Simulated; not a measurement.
## Calculated with an electronic-structure code: Eu2Zn2Si, relaxation

The input file (plane waves):

```yaml
crystal:
  lattice:
    - [2.148047, 3.711476, 0.000681]
    - [-2.151901, 3.713701, -0.010539]
    - [0.02247, -0.011399, 8.608757]
  atoms:
    - { symbol: Zn, position: [0.337464, 0.345732, 0.256134] }
    - { symbol: Zn, position: [0.679913, 0.649207, 0.754566] }
    - { symbol: Si, position: [0.3479, 0.315375, 0.736366] }
    - { symbol: Eu, position: [0.998827, 0.963454, 0.012523] }
    - { symbol: Eu, position: [0.000329, 0.00449, 0.511182] }
kpoints:
  mp_grid: { grid: [5, 5, 2], shift: [0.5, 0.5, 0.0] }
magnetization:
  spin_polarized: true
scf:
  occupations: { method: fermi_dirac }
  lower_state_search: "off"
hamiltonian:
  pseudopotentials: { kind: paw }
  xc: pbe
basis:
  ecutwfc: 420
  fft_grid_basis: typed
relax:
  max_steps: 40
  cell: { p_target: 5.0 }
output:
  forces: true
  stress: true
  eigenvalues: true
  bader: false
  populations: true
  elf: true
  write_potential: true
  volumetric_format: npy
  dos:
    e_range: [-12, 8]
    de: 0.05
    projected: { site_lists: { Eu: [Eu], Si: [Si], Zn: [Zn] } }
checkpoint:
  read: saved_state
```

Launch command:

```bash
dft run input.yaml --threads 2 --pin off --max-ram 4096MiB --backend cpu --events-out ev --progress --plain --runs-dir out
```

Origin of the cell: a cell with a point defect, so it need not be a known compound.

The smearing width isn't typed, so it takes its default of 0.1 eV.

The saved state is a converged single point of the same cell, with its larger moments on Eu4 up, Eu5 up.

Steps («new basis» is an SCF on plane waves selected anew at the same cell):

```
step  ΔH (meV/atom)  max force component (eV/Å)  P (GPa)  volume (Å³)  SCF iterations   step was
   1            0.0                       0.352    -2.04       137.43              15   accepted
   2         -112.7                       0.326     2.79       121.63              16   accepted
   3         -123.4                       0.323     6.08       113.93              20   accepted
   4         -128.2                       0.070     4.95       116.20              13   accepted
   5         -128.4                       0.035     5.02       116.03              10   accepted
   6         -128.4                       0.006     5.00       116.10              10   accepted
   7         -127.0                       0.006     4.96       116.10              13  new basis
   8         -127.0                       0.001     5.00       116.02               8   accepted
   9         -127.0                       0.001     5.00       116.02               9  new basis
```

Before:

Space group P1 (No. 1); the run's cell has a = 4.288 Å, b = 4.292 Å, c = 8.609 Å, α = 90.28°, β = 89.98°, γ = 60.15°. Shortest distances: Si–Zn 2.48 Å, Eu–Si 3.10 Å, Eu–Zn 3.12 Å.

The relaxed structure.

Space group P-6m2 (No. 187); the run's cell has a = 4.106 Å, b = 4.106 Å, c = 7.939 Å, α = 90.00°, β = 90.00°, γ = 60.09°. Shortest distances: Si–Zn 2.37 Å, Eu–Zn 3.05 Å, Eu–Si 3.13 Å.

```yaml
crystal:
  lattice:
    - [2.05589, 3.55433, -0.00002]
    - [-2.05596, 3.55437, 0.00016]
    - [0.00041, -0.00022, 7.93865]
  atoms:
    - { symbol: Zn, position: [0.33913, 0.32187, 0.25415] }
    - { symbol: Zn, position: [0.67323, 0.65601, 0.75415] }
    - { symbol: Si, position: [0.33976, 0.32254, 0.75415] }
    - { symbol: Eu, position: [0.00616, 0.98893, 0.01140] }
    - { symbol: Eu, position: [0.00616, 0.98892, 0.49691] }
```

- Enthalpy lowered by: 127.0 meV/atom
- Volume change: -15.58 %
- Final pressure: 5.00 GPa
- Relaxation steps listed: 9
- Site moments at the end (small spheres, which read low): Eu4 +6.7, Eu5 +6.7 μB
- Total moment: 14.47 μB

Caveats: f shells without a U or exact exchange are poorly placed; no spin-orbit coupling, though heavy elements are present; the k mesh is coarse if the cell is a metal.

Time: 4.7 min on 2 threads of Arm Neoverse V1 (shared host), peak memory 0.57 GiB, from a saved density.
